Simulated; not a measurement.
TlI built on the NiAs prototype, relaxed with r2SCAN, was run in a PAW code under altered settings. All numbers are computed, without spin polarisation but where a row says otherwise.

```
CELL_PARAMETERS angstrom
4.86490 0.00000 0.00000
-2.43245 4.21313 0.00000
0.00000 0.00000 8.55262
ATOMIC_POSITIONS crystal
Tl 0.00000 0.00000 0.00000
Tl 0.00000 0.00000 0.50000
I 0.33333 0.66667 0.25000
I 0.66667 0.33333 0.75000
```

The base run's other keys:
```yaml
kpoints:
  mp_grid: { grid: [6, 6, 2] }
hamiltonian:
  xc: hse06
scf:
  occupations: { method: fixed }
  n_extra_bands: 5
```

It takes 12 iterations with 3431 plane waves at 420 eV and 14 k points, and leaves a mean stress of +0.38 GPa. The gap over this mesh is 2.328 eV.

Outcomes, with energy and stress as changes against the base:
```tsv
setting	outcome	ΔF (meV/atom)	Δ mean stress (GPa)	gap on the mesh (eV)	iterations
PBE hybrid, exx coeff -0.2, omega 0.3 1/Å	refused	–	–	–	–
PBE hybrid, exx coeff 0.2, omega 0.5 1/Å	converged	–	0.0	1.924	11
scf.occupations: methfessel_paxton 0.001	converged	0.0	0.0	2.328	12
basis.ecutwfc: 500	converged	-1.0	0.0	2.328	12
```
A dash marks a value that wasn't obtained or can't be compared. Stress is positive in compression. The base's mesh is coarse for a hybrid, so its own values aren't converged.

- PBE hybrid, exx coeff -0.2, omega 0.3 1/Å. The input is refused before any iteration. Error: invalid value for `hamiltonian.xc.exx.coeff`: must be finite and in (0, 1]; got -0.2
- PBE hybrid, exx coeff 0.2, omega 0.5 1/Å. That is 20 % exact exchange, screened with ω = 0.5 1/Å, against HSE06's 25 % screened at 0.208 1/Å. The mean stress moves by 0.0 GPa and the gap on the mesh by -0.405 eV (to 1.924). Totals of different functionals aren't comparable.
- basis.ecutwfc: 500. 4441 plane waves in place of 3431. The free energy moves by -1.0 meV an atom, the mean stress by 0.0 GPa and the gap on the mesh by 0.000 eV (to 2.328). The base cutoff was converged to that degree.

Within 1 meV an atom, 0.1 GPa and 0.005 eV of the base stay: scf.occupations: methfessel_paxton 0.001.

Spin-orbit coupling is left out; in compounds of Pb, Bi, Tl or Hg it can lower a gap by up to about 1 eV, split its edges or invert the bands.

The stress of a hybrid is loosely converged in these runs.

The meshes of the hybrids are coarse, so their gaps aren't converged to the digits shown.

Time and hardware: 4 of the runs behind this (inputs of 4 atoms) needed 42 to 62 s of wall time each, on 4 threads (processor not recorded). Of these: HSE06 single point, 43 s. Launch command: `dft run input.yaml --threads 4 --pin off --max-ram 3686MiB --backend cpu --events-out ev --progress --plain --runs-dir out`. The program was a development build.
